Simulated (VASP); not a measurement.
Crystal: ZrTi.

```
Zr Ti
1.0
     1.65409   -2.33653    0.00000
     1.65409    2.33653    0.00000
     0.00000    0.00000    4.68299
Zr Ti
1 1
Direct
  0.00000 0.00000 0.00000
  0.50000 0.50000 0.50000
```

The cell was built by a generator and needn't be a form met in nature.

```yaml
Program: VASP 6.6.1
Task: relaxation of cell and atoms
Functional: PBE
Potentials_or_basis: VASP PAW PBE potentials, release 64 (Zr_sv, Ti_sv)
Cutoff: 600 eV
k_mesh: 10 × 10 × 6
Occupations: methfessel-paxton, width 0.1 eV
Spin: no spin polarisation
```

At the start: pressure 11.6 GPa; volume 18.10 Å³/atom.

How do energy, volume and symmetry change on relaxing?

Over 50 steps the energy falls by 128.4 meV/atom and the volume is 20.29 Å³/atom (+12.1 %); space group Cmmm (No. 65, to 0.05 Å).

The path:
```tsv
step	energy change (eV)	largest force (eV/Å)	pressure (GPa)	volume (Å³)
1	0.0000	0.0000	11.57	36.20
3	-0.1346	0.0000	-0.11	40.21
5	-0.1355	0.0000	0.12	40.12
7	-0.1360	0.0000	0.13	40.12
9	-0.1360	0.0000	-0.05	40.19
11	-0.1361	0.0000	-0.05	40.19
13	-0.1381	0.0000	-0.07	40.19
15	-0.1524	0.0000	0.90	40.00
17	-0.0190	0.0000	10.33	36.68
19	-0.2060	0.0000	4.60	38.80
21	-0.2060	0.0000	4.58	38.80
23	-0.2060	0.0000	4.60	38.80
25	-0.2060	0.0000	4.60	38.80
27	-0.2060	0.0000	4.57	38.81
29	-0.2061	0.0000	4.61	38.81
31	-0.2064	0.0000	4.56	38.82
33	-0.2078	0.0000	4.43	38.86
35	-0.2128	0.0000	3.93	39.04
37	-0.2278	0.0000	2.04	39.73
39	-0.2362	0.0000	-0.30	40.68
41	-0.2446	0.0000	-0.21	40.65
43	-0.2551	0.0000	0.29	40.42
45	-0.2567	0.0000	0.15	40.50
47	-0.2568	0.0000	-0.08	40.59
49	-0.2569	0.0000	-0.05	40.58
50	-0.2569	0.0000	-0.04	40.57
```

Final structure:
```xyz
2
Lattice="2.1702 -2.1952 0.0000 2.1702 2.1952 0.0000 0.0000 0.0000 4.2583" Properties=species:S:1:pos:R:3 pbc="T T T"
Zr    0.0000    0.0000    0.0000
Ti    2.1702    0.0000    2.1291
```

Cost: the PBE cell relaxation behind this (2 atoms in its input) took 15 min of wall time on one MPI rank of Intel Xeon Platinum 8488C (Sapphire Rapids). The command was `mpirun -np 1 vasp_std > vasp.out`. The host was shared, so the time is rough.
